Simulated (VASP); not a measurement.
# Si8NiH (an interface model) in VASP: work function with PBE

Aim: the work function of Si8NiH (an interface model) with PBE.

Everything below comes from runs of VASP 6.6.1. Logs are shortened: lines on timing, memory, paths and dates and some standing lists are left out, and cuts for length are marked.

## 1. Starting point

The cell holds a interface, 10 atoms: a = 3.867 Å, b = 3.867 Å, c = 24.359 Å, α = 90.00°, β = 90.00°, γ = 120.00°.

The cell was built by a generator and needn't be a form met in nature.

## 2. Work function, PBE

INCAR

```
PREC = Accurate
ENCUT = 520
EDIFF = 1E-6
ISMEAR = 1
SIGMA = 0.1
LREAL = False
LASPH = True
NELM = 150
ALGO = Normal
ISIF = 2
LWAVE = False
LCHARG = True
LDIPOL = True
IDIPOL = 3
DIPOL = 0.5 0.5 0.513
GGA = PE
LVHAR = True
LVACPOTAV = True
KPAR = 4
```

KPOINTS

```
regular mesh
0
Gamma
  10 10 1
```

POSCAR

```
Si8NiH                                  
1.0
    3.8668983000      0.0000000000      0.0000000000
   -1.9334491000      3.3488322000      0.0000000000
    0.0000000000      0.0000000000     24.3587415900
  Si              Ni              H             
     8     1     1
Direct
     1.0000000000000000    0.0000000000000000    0.3079277116932216
     0.6666669999999968    0.3333330000000032    0.3390724480565369
     0.6666669999999968    0.3333330000000032    0.4361022404800257
     0.3333330000000032    0.6666669999999968    0.4683773902104492
     0.3333330000000032    0.6666669999999968    0.5656739586604268
     0.0000000000000000    0.0000000000000000    0.5976646359510910
     0.0000000000000000    1.0000000000000000    0.6946638732032833
     0.3333330000000032    0.6666669999999968    0.7500157392522929
     0.6666669999999968    0.3333330000000032    0.7282100111212166
     0.0000000000000000    1.0000000000000000    0.2462175313714698
```

Potentials or basis: VASP PAW PBE potentials, release 64 (Si, Ni, H).

Started as:

```
cat potpaw_PBE.64/Si/POTCAR potpaw_PBE.64/Ni/POTCAR potpaw_PBE.64/H/POTCAR > POTCAR
mpirun -np 4 vasp_std > vasp.out
```

OUTCAR:

```text
PREC = Accurate
   ENCUT = 520
   EDIFF = 1E-6
   ISMEAR = 1
   LREAL = False
   LASPH = True
   NELM = 150
   ISIF = 2
   GGA = PE

 ion  position               nearest neighbor table
   1  0.000  0.000  0.308-  10 1.50   2 2.36   2 2.36   2 2.36
   2  0.667  0.333  0.339-   1 2.36   1 2.36   1 2.36   3 2.36
   3  0.667  0.333  0.436-   2 2.36   4 2.37   4 2.37   4 2.37
   4  0.333  0.667  0.468-   3 2.37   3 2.37   3 2.37   5 2.37
   5  0.333  0.667  0.566-   6 2.36   6 2.36   6 2.36   4 2.37
   6  0.000  0.000  0.598-   7 2.36   5 2.36   5 2.36   5 2.36
   7  0.000  0.000  0.695-   6 2.36   9 2.38   9 2.38   9 2.38   8 2.61   8 2.61   8 2.61
   8  0.333  0.667  0.750-   9 2.29   9 2.29   9 2.29   7 2.61   7 2.61   7 2.61
   9  0.667  0.333  0.728-   8 2.29   8 2.29   8 2.29   7 2.38   7 2.38   7 2.38
  10  0.000  0.000  0.246-   1 1.50

  LATTYP: Found a hexagonal cell.
 ALAT       =     3.8668983000
 C/A-ratio  =     6.2992971887

  Lattice vectors:

 A1 = (   3.8668983000,   0.0000000000,   0.0000000000)
 A2 = (  -1.9334491000,   3.3488322000,   0.0000000000)
 A3 = (   0.0000000000,   0.0000000000,  24.3587415900)

Analysis of symmetry for initial positions (statically):
=====================================================================
 Subroutine PRICEL returns:
 Original cell was already a primitive cell.

 Routine SETGRP: Setting up the symmetry group for a
 hexagonal supercell.

 Subroutine GETGRP returns: Found  6 space group operations
 (whereof  6 operations were pure point group operations)
 out of a pool of 24 trial point group operations.

The static configuration has the point symmetry C_3v.

Analysis of symmetry for dynamics (positions and initial velocities):
=====================================================================
 Subroutine PRICEL returns:
 Original cell was already a primitive cell.

 Routine SETGRP: Setting up the symmetry group for a
 hexagonal supercell.

 Subroutine GETGRP returns: Found  6 space group operations
 (whereof  6 operations were pure point group operations)
 out of a pool of 24 trial point group operations.

The dynamic configuration has the point symmetry C_3v.

 Subroutine INISYM returns: Found  6 space group operations
 (whereof  6 operations are pure point group operations),
 and found     1 'primitive' translations

----------------------------------------------------------------------------------------

                                     Primitive cell

  volume of cell :     315.4358

  direct lattice vectors                    reciprocal lattice vectors
     3.866898300  0.000000000  0.000000000     0.258605198  0.149305775  0.000000000
    -1.933449100  3.348832200  0.000000000     0.000000000  0.298611558  0.000000000
     0.000000000  0.000000000 24.358741590     0.000000000  0.000000000  0.041053024

  length of vectors
     3.866898300  3.866898308 24.358741590     0.298611558  0.298611558  0.041053024

  position of ions in fractional coordinates (direct lattice)
     0.000000000  0.000000000  0.307927712
     0.666667000  0.333333000  0.339072448
     0.666667000  0.333333000  0.436102240
     0.333333000  0.666667000  0.468377390
     0.333333000  0.666667000  0.565673959
     0.000000000  0.000000000  0.597664636
     0.000000000  0.000000000  0.694663873
     0.333333000  0.666667000  0.750015739
     0.666667000  0.333333000  0.728210011
     0.000000000  0.000000000  0.246217531

  ion indices of the primitive-cell ions
   primitive index   ion index
                 1           1
                 2           2
                 3           3
                 4           4
                 5           5
                 6           6
                 7           7
                 8           8
                 9           9
                10          10

----------------------------------------------------------------------------------------

 KPOINTS: regular mesh

Automatic generation of k-mesh.
 Grid dimensions read from file:
 generate k-points for:   10   10    1

 Generating k-lattice:

  Cartesian coordinates                     Fractional coordinates (reciprocal lattice)
     0.025860520  0.014930578  0.000000000     0.100000000  0.000000000  0.000000000
     0.000000000  0.029861156  0.000000000     0.000000000  0.100000000  0.000000000
     0.000000000  0.000000000  0.041053024     0.000000000  0.000000000  1.000000000

  Length of vectors
     0.029861156  0.029861156  0.041053024

  Shift w.r.t. Gamma in fractional coordinates (k-lattice)
     0.000000000  0.000000000  0.000000000

 Subroutine IBZKPT returns following result:
 ===========================================

 Found     14 irreducible k-points:

 Following reciprocal coordinates:
            Coordinates               Weight
  0.000000  0.000000  0.000000      1.000000
  0.100000  0.000000  0.000000      6.000000
  0.200000  0.000000  0.000000      6.000000
  0.300000  0.000000  0.000000      6.000000
  0.400000  0.000000  0.000000      6.000000
  0.500000 -0.000000  0.000000      3.000000
  0.100000  0.100000  0.000000      6.000000
  0.200000  0.100000  0.000000     12.000000
  0.300000  0.100000  0.000000     12.000000
  0.400000  0.100000  0.000000     12.000000
  0.200000  0.200000  0.000000      6.000000
  0.300000  0.200000  0.000000     12.000000
  0.400000  0.200000  0.000000      6.000000
  0.300000  0.300000  0.000000      6.000000
   k-points           NKPTS =     14   k-points in BZ     NKDIM =     14   number of bands    NBANDS=     27
   number of dos      NEDOS =    301   number of ions     NIONS =     10
   total plane-waves  NPLWV = 172800
   dimension x,y,z NGX =    30 NGY =   30 NGZ =  192
   dimension x,y,z NGXF=    60 NGYF=   60 NGZF=  384
   ions per type =               8   1   1
   NGX,Y,Z   is equivalent  to a cutoff of  12.90, 12.90, 13.10 a.u.
   NGXF,Y,Z  is equivalent  to a cutoff of  25.80, 25.80, 26.21 a.u.
 SYSTEM =  unknown system
   PREC   = accura    normal or accurate (medium, high low for compatibility)
   ISTART =      0    job   : 0-new  1-cont  2-samecut
   ICHARG =      2    charge: 1-file 2-atom 10-const
   ISPIN  =      1    spin polarized calculation?
   LNONCOLLINEAR =      F non collinear calculations
   LSORBIT =      F    spin-orbit coupling
   LASPH  =      T    aspherical Exc in radial PAW
   ENCUT  =  520.0 eV  38.22 Ry    6.18 a.u.   7.19  7.19 45.29*2*pi/ulx,y,z
   NELM   =    150;   NELMIN=  2; NELMDL= -5     # of ELM steps
   EDIFF  = 0.1E-05   stopping-criterion for ELM
   LREAL  =      F    real-space projection
   EDIFFG = 0.1E-04   stopping-criterion for IOM
   NSW    =      0    number of steps for IOM
   IBRION =     -1    ionic relax: 0-MD 1-quasi-New 2-CG
   NFREE  =      0    steps in history (QN), initial steepest desc. (CG)
   ISIF   =      2    stress and relaxation
   ISYM   =      2    0-nonsym 1-usesym 2-fastsym
   POTIM  = 0.5000    time-step for ionic-motion
   TEBEG  =    0.0;   TEEND  =   0.0 temperature during run
   PSTRESS=    0.0 pullay stress
   NELECT =      43.0000    total number of electrons
   NUPDOWN=      -1.0000    fix difference up-down
   EMIN   =  10.00;   EMAX   =-10.00  energy-range for DOS
   EFERMI =   0.00;   METHOD = LEGACY
   ISMEAR =     1;   SIGMA  =   0.10  broadening in eV -4-tet -1-fermi 0-gaus
   EFERMI_NEDOS =   21; number of points for ismear=-14 and -15
   IALGO  =     38    algorithm
   IMIX   =      4    mixing-type and parameters
     AMIX     =   0.40;   BMIX     =  1.00
     AMIX_MAG =   1.60;   BMIX_MAG =  1.00
  volume/ion in A,a.u.               =      31.54       212.87
  Fermi-wavevector in a.u.,A,eV,Ry     =   0.842547  1.592182  9.658571  0.709885
  Thomas-Fermi vector in A             =   1.957271
   LORBIT       =      0    0 simple, 1 ext, 2 COOP (PROOUT), +10 PAW based schemes
   GGA     = PE    functional components
   LHFCALC =     F    Hartree Fock is set to
   AEXX    =    0.0000 exact exchange contribution
   IVDW    =     0    specifies the selected vdW correction
   LEPSILON=     F    determine dielectric tensor
   LRPA    =     F    only Hartree local field effects (RPA)
 non-spin polarized calculation
 Methfessel and Paxton  Order N= 1 SIGMA  =   0.10
  energy-cutoff  :      520.00
  volume of cell :      315.44
 maximum number of plane-waves:      8541
 NGX is ok and might be reduce to    30
   NGX = 15   NGY = 15   NGZ = 91

 dipolmoment           0.000000      0.000000     -0.007865 electrons x Angstroem

 number of electron      42.9999997 magnetization

 dipolmoment           0.000000      0.000000      0.038936 electrons x Angstroem

 Free energy of the ion-electron system (eV)
  ---------------------------------------------------
  ext. energy  EPLUGINS =         0.00000000
  ---------------------------------------------------
  free energy    TOTEN  =       -51.97634401 eV

  energy without entropy =      -51.97236588  energy(sigma->0) =      -51.97501797

 E-fermi :   0.9220     XC(G=0):  -5.9589

 val. band max:        0.9180010220   @ k =   0.1000   0.0000   0.0000
 cond. band min:       0.9275083274   @ k =   0.3000   0.2000   0.0000
 fundamental gap:      0.0095073054
 Fermi energy:         0.9220087565

 k-point     1 :       0.0000    0.0000    0.0000
  band No.  band energies     occupation
      1     -10.6161      2.00000
      2     -10.3090      2.00000
      3      -9.7231      2.00000
      4      -8.9332      2.00000
      5      -5.6218      2.00000
      6      -4.6665      2.00000
[... 19 lines left out ...]
     26       3.6230      0.00000
     27       3.6230      0.00000

 k-point     2 :       0.1000    0.0000    0.0000
  band No.  band energies     occupation
      1     -10.5005      2.00000
      2     -10.1904      2.00000
      3      -9.6071      2.00000
      4      -8.8196      2.00000
      5      -5.5769      2.00000
      6      -4.6485      2.00000
[... 19 lines left out ...]
     26       3.8579      0.00000
     27       4.0742      0.00000

 k-point     3 :       0.2000    0.0000    0.0000
  band No.  band energies     occupation
      1     -10.1584      2.00000
      2      -9.8398      2.00000
      3      -9.2643      2.00000
      4      -8.4846      2.00000
      5      -5.5091      2.00000
      6      -4.6931      2.00000
[... 19 lines left out ...]
     26       3.7869      0.00000
     27       4.3453      0.00000

 k-point     4 :       0.3000    0.0000    0.0000
  band No.  band energies     occupation
      1      -9.6085      2.00000
      2      -9.2787      2.00000
      3      -8.7159      2.00000
      4      -7.9551      2.00000
      5      -5.6933      2.00000
      6      -5.1020      2.00000
[... 19 lines left out ...]
     26       3.4701      0.00000
     27       3.8475      0.00000
[... 216 lines left out ...]
      4      -7.0752      2.00000
      5      -6.4178      2.00000
      6      -5.8643      2.00000
[... 19 lines left out ...]
     26       4.3111      0.00000
     27       4.5005      0.00000

 k-point    13 :       0.4000    0.2000    0.0000
  band No.  band energies     occupation
      1      -8.0638      2.00000
      2      -7.8695      2.00000
      3      -7.4745      2.00000
      4      -6.9043      2.00000
      5      -6.7786      2.00000
      6      -6.0670      2.00000
[... 19 lines left out ...]
     26       4.1276      0.00000
     27       4.3202      0.00000

 k-point    14 :       0.3000    0.3000    0.0000
  band No.  band energies     occupation
      1      -7.9229      2.00000
      2      -7.7108      2.00000
      3      -7.3747      2.00000
      4      -6.9278      2.00000
      5      -6.7043      2.00000
      6      -5.9598      2.00000
[... 19 lines left out ...]
     26       4.0288      0.00000
     27       4.6599      0.00000

------------------------ aborting loop because EDIFF is reached ----------------------------------------

  FORCE on cell =-STRESS in cart. coord.  units (eV):
  Direction    XX          YY          ZZ          XY          YZ          ZX
  --------------------------------------------------------------------------------------
  -------------------------------------------------------------------------------------
  Total       -1.6658088     -1.6658088     -0.0139881     -0.0000000     -0.0000000     -0.0000000
  in kB       -8.4610593     -8.4610595     -0.0710489     -0.0000001     -0.0000000     -0.0000000
  external PRESSURE =      -5.6643892 kB  Pullay stress =       0.0000000 kB

 VOLUME and BASIS-vectors are now :
 -----------------------------------------------------------------------------
  energy-cutoff  :      520.00
  volume of cell :      315.44
      direct lattice vectors                 reciprocal lattice vectors
     3.866898300  0.000000000  0.000000000     0.258605198  0.149305775  0.000000000
    -1.933449100  3.348832200  0.000000000     0.000000000  0.298611558  0.000000000
     0.000000000  0.000000000 24.358741590     0.000000000  0.000000000  0.041053024

 POSITION                                       TOTAL-FORCE (eV/Angst)
 -----------------------------------------------------------------------------------
      0.00000      0.00000      7.50073         0.000000     -0.000000     -0.004712
      1.93345      1.11628      8.25938         0.000000      0.000000      0.008537
      1.93345      1.11628     10.62290        -0.000000      0.000000      0.004407
     -0.00000      2.23256     11.40908         0.000000      0.000000      0.008088
     -0.00000      2.23256     13.77911        -0.000000      0.000000     -0.002071
      0.00000      0.00000     14.55836         0.000000     -0.000000      0.004053
      0.00000      0.00000     16.92114         0.000000     -0.000000     -0.001153
     -0.00000      2.23256     18.26944         0.000000     -0.000000     -0.006906
      1.93345      1.11628     17.73828        -0.000000     -0.000000      0.006785
      0.00000      0.00000      5.99755         0.000000     -0.000000     -0.017027
 -----------------------------------------------------------------------------------
    total drift:                               -0.000278      0.000160      0.001593

  FREE ENERGIE OF THE ION-ELECTRON SYSTEM (eV)
  ---------------------------------------------------
  free  energy   TOTEN  =       -51.9763440095 eV

  energy  without entropy=      -51.9723658813  energy(sigma->0) =      -51.97501797

 vacuum level on the upper side and lower side of the slab         6.226         5.687
```

Run time: 99 s. Hardware: 4 MPI ranks of Intel Xeon 6975P-C (Granite Rapids), shared host; peak memory 0.47 GiB.

Results:

| Item | Value |
| --- | --- |
| Free energy | -51.9763 eV |
| Largest force | 0.017 eV/Å |
| Band gap on the k mesh | none (metal or under the smearing width) |
| Work function of the upper face | 5.30 eV |
| Work function of the lower face | 4.76 eV |

Forces in eV/Å, atoms in the order of the input:
```
Si   0.000  0.000 -0.005
Si   0.000  0.000  0.009
Si   0.000  0.000  0.004
Si   0.000  0.000  0.008
Si   0.000  0.000 -0.002
Si   0.000  0.000  0.004
Si   0.000  0.000 -0.001
Si   0.000  0.000 -0.007
Ni   0.000  0.000  0.007
H    0.000  0.000 -0.017
```
